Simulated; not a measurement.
Method: DFT PBE, scalar-relativistic, plane waves, PAW. All cells share a 420 eV cutoff and Γ-centred k meshes spaced at most about 0.3 Å⁻¹ (about 0.25 or finer for metals, 2π included). Spin is collinear in cells that carry moments; the others ran without spin or lost their moments.

Temperature and zero-point effects are left out.

Two forms of TaMn₂N₃ were relaxed alike.

A. (no moments)

```
Ta Mn N
1.0
     4.80367    0.00000    0.00000
    -2.40183    4.16010    0.00000
     0.00000    0.00000    2.76388
Ta Mn N
1 2 3
Direct
  0.00000 0.00000 0.00000
  0.33333 0.66667 0.50000
  0.66667 0.33333 0.50000
  0.50000 0.00000 0.00000
  0.00000 0.50000 0.00000
  0.50000 0.50000 0.00000
```

B. (parallel moments up to 2.1 μB, with smaller opposite ones on N and Ta)

```
Ta Mn N
1.0
     2.96762    0.00000    0.00000
     0.00000    2.96762    0.00000
     0.00000    0.00000    7.66602
Ta Mn N
1 2 3
Direct
  0.00000 0.00000 0.00000
  0.50000 0.50000 0.73166
  0.50000 0.50000 0.26835
  0.50000 0.50000 0.00000
  0.00000 0.00000 0.50000
  0.50000 0.50000 0.50000
```

**Question.** Which would you expect to be lower, and how large is the difference?

**Answer.** A is lower, by 0.51 eV/atom. A has space group P6/mmm (No. 191), 9.2 Å³/atom and no gap on its mesh; B has space group P4/mmm (No. 123), 11.3 Å³/atom and no gap. Counting N atoms around Mn and Ta (those within 1.25 times the shortest such distance or 1.15 times the sum of covalent radii, 1.27 where that leaves under three; a plus sign parts nearer from farther groups), A has Ta 6, Mn 6 and B has Ta 4, Mn 1+1. Their magnetic states differ too. The denser one is the lower, and pressure would at first widen the difference. Even the lower one lies +0.17 eV/atom against the reference forms of the elements (uncorrected), so neither is stable at this level. Both come from invented guesses.

These runs have no spin–orbit coupling, which can matter for Ta. Another magnetic order may lie lower. Cells relaxed within their symmetry can be saddle points.
